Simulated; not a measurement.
# Calculated with an electronic-structure code: NaRuO2, relaxation

Run with:

```bash
dft run input.yaml --threads 2 --pin off --max-ram 3584MiB --backend cpu --events-out ev --progress --plain --runs-dir out
```

The input file (plane waves):

```yaml
crystal:
  lattice:
    - [3.105725, 0.0, 0.0]
    - [-1.552862, 2.689639, 0.0]
    - [0.0, -1.793089, 5.190243]
  atoms:
    - { symbol: Na, position: [0.0, 0.0, 0.0] }
    - { symbol: O, position: [0.234, 0.468, 0.702] }
    - { symbol: O, position: [0.766, 0.532, 0.298] }
    - { symbol: Ru, position: [0.5, 0.0, 0.5] }
  symmetry: { tolerance: 0.0003 }
kpoints:
  mp_grid: { grid: [7, 7, 7], shift: [0, 0, 0] }
magnetization:
  spin_polarized: false
scf:
  occupations: { method: fermi_dirac, width: 0.0616 }
  lower_state_search: "off"
hamiltonian:
  pseudopotentials: { kind: paw }
  xc: r2scan
basis:
  ecutwfc: 500
  fft_grid_basis: typed
relax:
  max_steps: 40
  cell: { p_target: 5.0 }
output:
  forces: true
  stress: true
  eigenvalues: true
  bader: true
  populations: true
  elf: true
  write_potential: true
  volumetric_format: npy
  dos:
    e_range: [-12, 8]
    de: 0.05
    projected: { site_lists: { Na: [Na], O: [O], Ru: [Ru] } }
  write_density: true
checkpoint:
  read: saved_state
```

Origin of the cell: a known structure type with other elements, at an estimated volume, so it need not be a known compound.

The saved state is a converged single point of the same cell.

Output (shortened):

```
Warning: crystal.lattice misses the space group found at crystal.symmetry.tolerance 3.0e-4 in a digit that the deck types, which is why this is a warning: making the lattice exact moves one o […]
Pseudopotentials: kind: paw
Pseudopotential: Na, paw, valence charge 9, recommended cutoff 500 eV (meta_gga), Na.paw
Pseudopotential: O, paw, valence charge 6, recommended cutoff 500 eV (meta_gga), O.paw
Pseudopotential: Ru, paw, valence charge 16, recommended cutoff 500 eV (meta_gga), Ru.paw
Functional definition: r2SCAN
  exchange = r2scan_x(k0 = k0, k1 = k1, a1 = a1)
  correlation = r2scan_c
Crystal: 4 atoms, lattice volume = 43.356 Å³
Basis set: ecut = 500 eV, 1105 PW (Γ), exchange–correlation on 96×96×180 points (64 copies of the dense FFT grid, shifted against one another)
Bands: 23, of which v1, the nominal top of the filled ones, is band 19 counted from 1 (18 counted from 0)
[… 13 lines left out …]
Initial density: read from a saved state, or passed on in memory by an earlier SCF of this step, an earlier step, the calling program or the single point that the run made first
Functional: x = r2scan, c = r2scan; τ floored in thin density (d = 2e-4 eV/Å³)
SCF iter   1: F=-8516.308757 eV  HF=-8516.301462 eV  Δρ=3.91e-3  dr2=7.76e-4  dr2_τ=2.17e-3
SCF iter   2: F=-8516.309151 eV  HF=-8516.309225 eV  Δρ=6.25e-4  dr2=1.17e-4  dr2_τ=1.18e-5
SCF iter   3: F=-8516.309178 eV  HF=-8516.309220 eV  Δρ=3.33e-4  dr2=5.07e-5  dr2_τ=2.18e-6
SCF iter   4: F=-8516.309193 eV  HF=-8516.309209 eV  Δρ=2.43e-4  dr2=2.16e-5  dr2_τ=1.06e-6
SCF iter   5: F=-8516.309198 eV  HF=-8516.309208 eV  Δρ=1.51e-4  dr2=1.18e-5  dr2_τ=3.07e-7
SCF iter   6: F=-8516.309206 eV  HF=-8516.309207 eV  Δρ=5.35e-5  dr2=1.15e-6  dr2_τ=2.39e-8
SCF iter   7: F=-8516.309207 eV  HF=-8516.309207 eV  Δρ=8.18e-6  dr2=1.88e-8  dr2_τ=1.43e-9
relax step   1: F+E_penalty+E_count = -8516.309207 eV  Δ(F+E_penalty+E_count) = +0.000e0 eV  max|allowed force component| = 8.520e-2 eV/Å  Δτ_max = 0.0000 Å  P = -0.127 GPa  Ω = 43.356 Å³  (7 […]
relax step   2: F+E_penalty+E_count = -8516.307794 eV  Δ(F+E_penalty+E_count) = +1.413e-3 eV  max|allowed force component| = 5.792e-2 eV/Å  Δτ_max = 0.0046 Å  P = +3.460 GPa  Ω = 42.282 Å³  e […]
relax step   3: F+E_penalty+E_count = -8516.295567 eV  Δ(F+E_penalty+E_count) = +1.223e-2 eV  max|allowed force component| = 3.422e-2 eV/Å  Δτ_max = 0.0038 Å  P = +5.277 GPa  Ω = 41.661 Å³  e […]
relax step   4: F+E_penalty+E_count = -8516.300671 eV  Δ(F+E_penalty+E_count) = -5.105e-3 eV  max|allowed force component| = 4.067e-3 eV/Å  Δτ_max = 0.0023 Å  P = +5.102 GPa  Ω = 41.807 Å³  e […]
relax step   5: F+E_penalty+E_count = -8516.301302 eV  Δ(F+E_penalty+E_count) = -6.310e-4 eV  max|allowed force component| = 1.777e-3 eV/Å  Δτ_max = 0.0009 Å  P = +5.008 GPa  Ω = 41.826 Å³  e […]
relax step   6: F+E_penalty+E_count = -8516.300355 eV  Δ(F+E_penalty+E_count) = +9.471e-4 eV  max|allowed force component| = 1.915e-3 eV/Å  Δτ_max = 0.0000 Å  P = +5.013 GPa  Ω = 41.826 Å³  stress off target by 2.11e-2 GPa […]
SCF 6 converged in 7 iterations: F = -8516.300355 eV  dr2 = 9.09e-13
basis re-selected at this cell: Δ(F+E_penalty+E_count) = +9.471e-4 eV, ΔP = +0.005 GPa vs the last step (what re-selecting the basis moved, of the pressure what is left beyond the Pulay corre […]
SCF converged after 7 iterations
Free energy (F): -8516.300355 eV
Harris-Foulkes:  -8516.300355 eV  (|F-HF|=3.64e-12)
Internal energy: -8516.238121 eV  (E = F + TS)
E sigma→0 (E₀):  -8516.269238 eV
Entropy (-TS):   -0.062234 eV (-15.559 meV/atom)
Fermi energy:    12.596770 eV
--- Per-component energies (eV) ---
  E_band       = -352.863514
  E_kinetic    = 989.684625
  E_local      = -3388.498962  (includes V_loc(G=0)·N_el)
  E_nonlocal   = 558.357747
  E_hartree    = 1169.327302
  E_xc         = -367.485546
  E_vxc        = -531.274733  (∫ρ·V_xc dr)
  E_paw        = -4067.512559  (= ΣΔE_a)
  E_vpaw       = -355.897248  (= ΣTr[D̂ρ^β])
  E_aug_tail   = 0.002049  (compensation charges beyond the density's cutoff)
  E_vtau       = 36.108426  (kinetic-family band-sum trace: ∫τ·v_τ [+ j·A + Jᵃ·Aᵃ] dr)
  E_ewald      = -3409.711673
  E_core_change = -0.401105  (= ΣΔE_core)
  E_smearing   = -0.062234  (= −TS)
  Σ components = -8516.300355   (vs F -8516.300355, Δ=0.00e0)
--- Forces (eV/Å), atoms counted from 1 ---
  atom   1  Na     0.000000     0.000000     0.000000
  atom   2  O     -0.000000    -0.000000    -0.001915
  atom   3  O      0.000000     0.000000     0.001915
  atom   4  Ru     0.000000     0.000000     0.000000
  max |Σ_I F_I| component: 1.85e-17 eV/Å
--- Stress (GPa, compression-positive) ---
        5.021092       0.000000      -0.000000
       -0.000000       5.021092      -0.000000
       -0.000000      -0.000000       4.997775
  P = ⅓ Tr σ = 5.0133 GPa (50.133 kbar)
--- Relaxed structure (5 steps of the walk, 5 accepted, 1 SCFs on fresh bases) ---
  F+E_penalty+E_count = -8516.300355 eV   max|allowed force component| = 1.915e-3 eV/Å   (the final SCF, on the basis selected at the relaxed cell)
  cell:  # Å, volume = 41.8262 Å³
    - [3.119063, -2.899e-7, -1.001e-7]
    - [-1.559531, 2.701188, -9.040e-7]
    - [-7.966e-9, -1.800790, 4.964434]
  atoms:
    - { symbol: Na, position: [0.0, 0.0, -1.148e-19] }
    - { symbol: O, position: [0.233843, 0.467686, 0.701529] }
    - { symbol: O, position: [0.766157, 0.532314, 0.298471] }
    - { symbol: Ru, position: [0.500000, -5.551e-17, 0.500000] }
--- Löwdin populations: 4 sites ---
  site symbol       q [e]
     0     Na      8.2414
     1      O      6.7944
     2      O      6.7944
     3     Ru     15.0523
  spilling = 0.003177 (of n_electrons = 37.000000)
--- Bader charges: 4 sites ---
  site symbol  charge [e]  shift [e]
     0     Na      0.8675     0.0008
     1      O     -1.1342     0.0008
     2      O     -1.1342     0.0008
     3     Ru      1.4009     0.0008
  estimated error of the sums over rays = 4.8e-4 e
```

Before:

Space group R-3m (No. 166); the run's cell has a = 3.106 Å, b = 3.106 Å, c = 5.491 Å, α = 106.43°, β = 90.00°, γ = 120.00°. Shortest distances: O–Ru 2.08 Å, Na–O 2.37 Å, O–O 2.76 Å, Na–Na 3.11 Å, Ru–Ru 3.11 Å, Na–Ru 3.15 Å.

The relaxed structure.

Space group R-3m (No. 166); the run's cell has a = 3.119 Å, b = 3.119 Å, c = 5.281 Å, α = 107.18°, β = 90.00°, γ = 120.00°. Shortest distances: O–Ru 2.06 Å, Na–O 2.33 Å, O–O 2.69 Å, Na–Ru 3.07 Å, Ru–Ru 3.12 Å, Na–Na 3.12 Å.

- Enthalpy lowered by: 9.7 meV/atom
- Volume change: -3.53 %
- Final pressure: 5.01 GPa
- Relaxation steps listed: 6

Caveats: no moments, though an odd count or open d shells may carry them; the k mesh is coarse if the cell is a metal; the relaxation held the start's symmetry, so the end may be a saddle point.

Time: 42 s of wall time on 2 CPU thread(s) of a shared host, from a saved density.
